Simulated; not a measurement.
The calculation used an electronic-structure code, DFT PBE, scalar-relativistic, plane waves, PAW. All cells share a 420 eV cutoff and Γ-centred k meshes spaced at most about 0.3 Å⁻¹ (about 0.25 or finer for metals, 2π included). No spin polarisation.

These are static total energies at zero pressure.

Two relaxed structures of Sr₂NbO₂:

A.

```cif
data_structure
_symmetry_space_group_name_H-M 'Cmmm'
_symmetry_Int_Tables_number 65
_cell_length_a 3.4420
_cell_length_b 19.0334
_cell_length_c 3.4371
_cell_angle_alpha 90.000
_cell_angle_beta 90.000
_cell_angle_gamma 90.000
_cell_volume 225.18
loop_
_atom_site_label
_atom_site_type_symbol
_atom_site_symmetry_multiplicity
_atom_site_Wyckoff_symbol
_atom_site_fract_x
_atom_site_fract_y
_atom_site_fract_z
_atom_site_occupancy
Sr1 Sr 4 j 0.50000 0.13858 0.50000 1
Nb1 Nb 2 a 0.00000 0.00000 0.00000 1
O1 O 4 i 0.50000 0.39598 0.00000 1
```

B.

```cif
data_structure
_symmetry_space_group_name_H-M 'P-3m1'
_symmetry_Int_Tables_number 164
_cell_length_a 3.9138
_cell_length_b 3.9138
_cell_length_c 9.6281
_cell_angle_alpha 90.000
_cell_angle_beta 90.000
_cell_angle_gamma 120.000
_cell_volume 127.72
loop_
_atom_site_label
_atom_site_type_symbol
_atom_site_symmetry_multiplicity
_atom_site_Wyckoff_symbol
_atom_site_fract_x
_atom_site_fract_y
_atom_site_fract_z
_atom_site_occupancy
Sr1 Sr 2 d 0.33333 0.66667 0.28943 1
Nb1 Nb 1 a 0.00000 0.00000 0.00000 1
O1 O 2 c 0.00000 0.00000 0.20110 1
```

**Question.** Which would you expect to be lower, and how large is the difference?

**Answer.** A is lower, by 68 meV/atom. A has space group Cmmm (No. 65), 22.5 Å³/atom and no gap on its mesh; B has space group P-3m1 (No. 164), 25.5 Å³/atom and no gap. Counting O atoms around Nb and Sr (those within 1.25 times the shortest such distance or 1.15 times the sum of covalent radii, 1.27 where that leaves under three), A has Sr 4, Nb 2 and B has Sr 3, Nb 2. The denser one is the lower, and pressure would at first widen the difference. Both come from invented guesses.

In Cmmm, P-3m1 an odd number of electrons in the primitive cell allows no gap without spin; a larger cell or a magnetic state could open one. A magnetic state wasn't ruled out in cells without spin, among them Cmmm, P-3m1. Cells relaxed within their symmetry can be saddle points.
